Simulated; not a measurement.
**PrHRh3: competing structures**

These are results of an electronic-structure code, DFT PBE, scalar-relativistic, plane waves, PAW, and for the lanthanide a 4f-in-core norm-conserving potential, not measurements. Settings: cutoff 660 eV, Γ-centred meshes spaced at most about 0.3 Å⁻¹, and about 0.25 Å⁻¹ or finer for metals (2π included), Gaussian smearing. No spin polarisation.

The zero of energy is the elements' standard structures at the same level (H₂ as a molecule); no fitted shifts are applied.

These are static total energies at zero pressure. Larger cells and other orderings weren't all tried, so the list isn't exhaustive. With hydrogen, zero-point motion can shift formation energies by some tens of meV/atom.

Invented guesses were relaxed alike, and ends that match in structure were merged. ΔE counts from the first row. Coordination counts Pr or Rh atoms around H (for each partner element, those within 1.25 times its shortest distance or 1.15 times the sum of covalent radii, where it is the nearest in units of that sum or under 1.3). The ends were matched against large subsets of the Crystallography Open Database and the Materials Project, so a missing match doesn't prove that a structure is unreported.

```tsv
#	reached from	type and space group	atoms	Å³/atom	coordination	ΔE (meV/atom)	gap on mesh (eV)	in databases
1	random cell	R3m (No. 160)	5	14.6	H 3	0	0.00	no match
2	random cell	P4/mmm (No. 123)	5	15.2	H 6	128	0.00	no match
3	random cell	P6_3/mcm (No. 193)	10	18.8	H 5	214	0.00	no match
```

The lowest: Space group R3m (No. 160), trigonal, a = 5.906 Å, c = 7.246 Å. Around Pr lie 12 Rh at 2.95–2.97 Å, 1 H at 3.08 Å, 3 H at 3.47 Å, 3 H at 3.83 Å, 1 H at 4.17 Å and 6 Pr at 4.18 Å; around H lie 3 Rh at 1.87 Å, 3 Rh at 2.41 Å and 1 Pr at 3.08 Å; Rh is surrounded by 1 H at 1.87 Å, 1 H at 2.41 Å, 8 Rh at 2.90–3.01 Å and 4 Pr at 2.95–2.97 Å. Its energy over the elements is −0.32 eV/atom. It lies below the elements, which doesn't yet make it stable against other compounds or structures. An observed structure of this formula, if there is one, may be missing.

```
Pr H Rh
1.0
     2.95315    1.70500    2.41536
    -2.95315    1.70500    2.41536
     0.00000   -3.41000    2.41536
Pr H Rh
1 1 3
Direct
  0.99486 0.99486 0.99486
  0.56966 0.56966 0.56966
  0.49314 0.00286 0.49314
  0.49314 0.49314 0.00286
  0.00286 0.49314 0.49314
```

The second: Space group P4/mmm (No. 123), tetragonal, a = 3.519 Å, c = 6.141 Å. Around Pr lie 4 H at 2.49 Å, 10 Rh at 3.07–3.09 Å and 4 Pr at 3.52 Å; H is surrounded by 2 Rh at 1.82 Å and 4 Pr at 2.49 Å; Rh on a site of symmetry 4/mmm has 8 Rh at 2.78 Å and 2 Pr at 3.07 Å; Rh on a site of symmetry 4mm has 1 H at 1.82 Å, 1 Rh at 2.49 Å, 4 Rh at 2.78 Å and 4 Pr at 3.09 Å. Counting Pr or Rh atoms around H, the first has H 3 and the second has H 6. Cells relaxed within their symmetry can be saddle points.

```
CELL_PARAMETERS angstrom
3.51939 0.00000 0.00000
0.00000 3.51939 0.00000
0.00000 0.00000 6.14066
ATOMIC_POSITIONS crystal
Pr 0.50000 0.50000 0.50000
H 0.00000 0.00000 0.50000
Rh 0.50000 0.50000 0.00000
Rh 0.00000 0.00000 0.79710
Rh 0.00000 0.00000 0.20290
```

Some types were kept out of the candidates beforehand, so the set may lack a known form.

The lanthanide is trivalent by construction, without f bands, f moments or other valences. The reference runs of the other elements, and any phases without the lanthanide, used 420 eV, which shifts energies against them by under 10 meV/atom. The lanthanide's reference is the lowest of its hcp, dhcp and fcc cells.
